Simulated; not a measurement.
# Sr2H3NO6: ⁸⁷Sr nuclear quadrupole resonance

Cell: a measured structure from the Crystallography Open Database (COD) whose atoms were relaxed with PBE, the cell held.

Space group P-62m (No. 189); a = 6.6037, c = 3.5585 Å, γ = 120.00°.

| site | Wyckoff | site symmetry | x | y | z |
| --- | --- | --- | --- | --- | --- |
| Sr | 2c | -6.. | 0.6667 | 0.3333 | 0.0000 |
| H | 3g | m2m | 0.3077 | 0.3077 | 0.5000 |
| N | 1a | -62m | 0.0000 | 0.0000 | 0.0000 |
| O7 | 3f | m2m | 0.0000 | 0.1909 | 0.0000 |
| O10 | 3g | m2m | 0.4548 | 0.4548 | 0.5000 |

One atom of each set is listed.

Computed with an electronic-structure code: DFT, r2SCAN, plane waves and PAW, scalar-relativistic, 500 eV cutoff, Γ-centred 4×4×6 k-points, Fermi–Dirac smearing 0.02 eV.

⁸⁷Sr: I = 9/2, Q = 305.0 mb (year-2017 value). Static lattice, zero field.

Problem. At which frequencies do the ⁸⁷Sr NQR lines lie?

Solution. For I = 9/2 and η = 0 the lines are |C_Q|/24 times 1, 2, 3 and 4; η shifts the lowest up most.

```json
{"site": "Sr", "atoms": "2", "V_zz (10²¹ V/m²)": "-3.91", "C_Q (MHz)": "-28.8", "η": "0.00", "line frequencies (MHz)": "1.20, 2.40, 3.60, 4.80"}
```

An axis of threefold or higher order runs through Sr, so V_zz lies along it and η is zero.

The largest force is 0.6 eV/Å, so the atoms aren't at the calculated equilibrium and relaxing them would move these values. Without spin–orbit coupling (the program notes it for Sr) the gradients can shift by some per cent, and by up to a factor of two, as the program warns. The entry's hydrogen positions were far off; the other atoms hardly move on relaxation.

The run behind this (12 atoms in its input) needed 38 s of wall time on one thread of Arm Neoverse V1. Launch command: `dft run input.yaml --threads 1 --pin off --max-ram 2560MiB --backend cpu --events-out ev --progress --plain --runs-dir out`. The host was shared, so the time is rough. The program was a development build.
